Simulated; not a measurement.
Set up this calculation, as the native input.

| Quantity | Value |
| --- | --- |
| Task | relaxation of cell and atoms |
| Functional | PBEsol0 |
| Potentials or basis | built-in PAW |
| Cutoff | 420 eV (not typed: the program's choice for these potentials) |
| k mesh | 4 × 4 × 4 |
| Occupations | fermi-dirac, width 0.05 eV |
| Spin | no spin polarisation |

Crystal: HgO.

```xyz
2
Lattice="3.3814 0.0000 0.0000 0.0000 3.3814 0.0000 0.0000 0.0000 3.3814" Properties=species:S:1:pos:R:3 pbc="T T T"
Hg    1.6907    1.6907    1.6907
O     0.0000    0.0000    0.0000
```

The cell was built by a generator and needn't be a form met in nature.

The input as run:

input.yaml

```yaml
crystal:
  lattice:
    - [3.38139041, 0.0, 0.0]
    - [0.0, 3.38139041, 0.0]
    - [0.0, 0.0, 3.38139041]
  atoms:
    - { symbol: Hg, position: [0.5, 0.5, 0.5] }
    - { symbol: O, position: [0.0, 0.0, 0.0] }
hamiltonian:
  xc: { exchange: pbesol, correlation: pbesol, exx: { coeff: 0.25 } }
  pseudopotentials: { kind: paw }
kpoints:
  mp_grid: { grid: [4, 4, 4] }
scf:
  occupations: { method: fermi_dirac, width: 0.05 }
output:
  forces: true
  stress: true
  eigenvalues: true
relax:
  f_tol: 0.01
  max_steps: 40
  cell: { stress_tol: 0.05 }
```

Potentials or basis: built-in PAW.

Command:

```bash
$ dft run input.yaml --threads 2 --pin off --max-ram 5632MiB --backend cpu --events-out ev --progress --plain --runs-dir out
```

It gave:

```json
{"Relaxed volume": "12.61 Å³/atom", "Relaxed cell": "a = 2.933 Å, b = 2.933 Å, c = 2.933 Å, α = 90.00°, β = 90.00°, γ = 90.00°", "Space group after relaxing (to 0.05 Å)": "Pm-3m (No. 221)", "Energy gained by relaxing": "779.1 meV/atom", "Ionic steps": "9", "Pressure after relaxing": "0.0 GPa", "Band gap on the k mesh": "none (metal or under the smearing width)"}
```

Caveat: the k mesh is coarse (spacing up to 0.46 Å⁻¹), so the values aren't converged, least of all with exact exchange; the volume moved by over 15 %; the plane-wave basis is chosen anew once the cell has moved, so the energies of steps on either side of that aren't comparable; the pressure holds a Pulay correction of +0.4 GPa for the finite cutoff; the PAW data sets come from PBE, with cores solved anew for the run's functional, which leaves a small shift of forces and pressure.

Wall time 33 s on 2 threads of Arm Neoverse V2, with other jobs on the host, peak memory 0.63 GiB.
